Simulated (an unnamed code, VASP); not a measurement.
Y: VASP beside the unnamed code

```xyz
1
Lattice="0.0000 2.3719 2.3719 2.3719 0.0000 2.3719 2.3719 2.3719 0.0000" Properties=species:S:1:pos:R:3 pbc="T T T"
Y     0.0000    0.0000    0.0000
```

Alike in both runs: task relaxation of cell and atoms; functional PBE; k mesh 12 × 12 × 12; occupations fermi-dirac, width 0.03 eV; no spin polarisation.

|  | VASP | unnamed code |
| --- | --- | --- |
| version | VASP 6.6.1 | unnamed code |
| potentials or method | VASP PAW PBE potentials, release 64 (Y_sv) | PAW with the unnamed code's default frozen-core files, scalar-relativistic |
| plane-wave cutoff (eV) | 600 | 420 |
| valence electrons in the cell | 11 | 11 |

The unnamed code gave:

* relaxed volume (Å³/atom): 32.46
* relaxed cell length with the largest relative difference (Å): 3.581
* energy change over the relaxation (meV/atom): -164

Q: What did VASP give for the same quantities?

A: Relaxed volume (Å³/atom): 32.34; relaxed cell length with the largest relative difference (Å): 3.576; energy change over the relaxation (meV/atom): -158.

Caveats: the volume moved by over 15 % (VASP).
